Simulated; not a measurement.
**LuAl$_{3}$N$_{4}$ (Pmn2_1) at 2 levels of theory**

One geometry, relaxed with PBE; plane waves with PAW potentials, scalar-relativistic. No spin polarisation. Gaps are the least over mesh and band path; pressure is positive in compression.

```
CELL_PARAMETERS angstrom
6.58297 0.00000 0.00000
0.00000 5.67390 0.00000
0.00000 0.00000 5.14359
ATOMIC_POSITIONS crystal
Lu 0.00000 0.83765 0.98042
Lu 0.50000 0.16235 0.48042
Al 0.00000 0.18606 0.49593
Al 0.50000 0.81394 0.99593
Al 0.25015 0.65968 0.49549
Al 0.74985 0.65968 0.49549
Al 0.75015 0.34032 0.99549
Al 0.24985 0.34032 0.99549
N 0.00000 0.20992 0.86593
N 0.50000 0.79008 0.36593
N 0.27340 0.65063 0.86366
N 0.72660 0.65063 0.86366
N 0.00000 0.84516 0.42442
N 0.77340 0.34937 0.36366
N 0.22660 0.34937 0.36366
N 0.50000 0.15484 0.92442
```

| level | cutoff (eV) | k mesh | gap (eV) | pressure (GPa) |
| --- | --- | --- | --- | --- |
| PBE | 420 | 4×4×6 | 3.20 | 0.0 |

Q: What comes out on the same cell with r2SCAN?

A:
| level | cutoff (eV) | k mesh | gap (eV) | pressure (GPa) |
| --- | --- | --- | --- | --- |
| r2SCAN | 500 | 4×4×6 | 3.73 | -4.0 |

Spin-orbit coupling matters for the bands of heavy elements and is left out.

The cell was found from a proposed guess, not taken from experiment.

Wall-clock times with 16 atoms in the input, where recorded: PBE cell relaxation (2 runs), 82 s to 10 min each; PBE single point, 9.3 min; r2SCAN single point, 13 min. They ran on one thread of Intel Xeon at 2.5 GHz (Skylake/Cascade Lake). The times give a sense of scale, and aren't a controlled comparison. The hosts were shared, so the times are rough. The program was a development build.
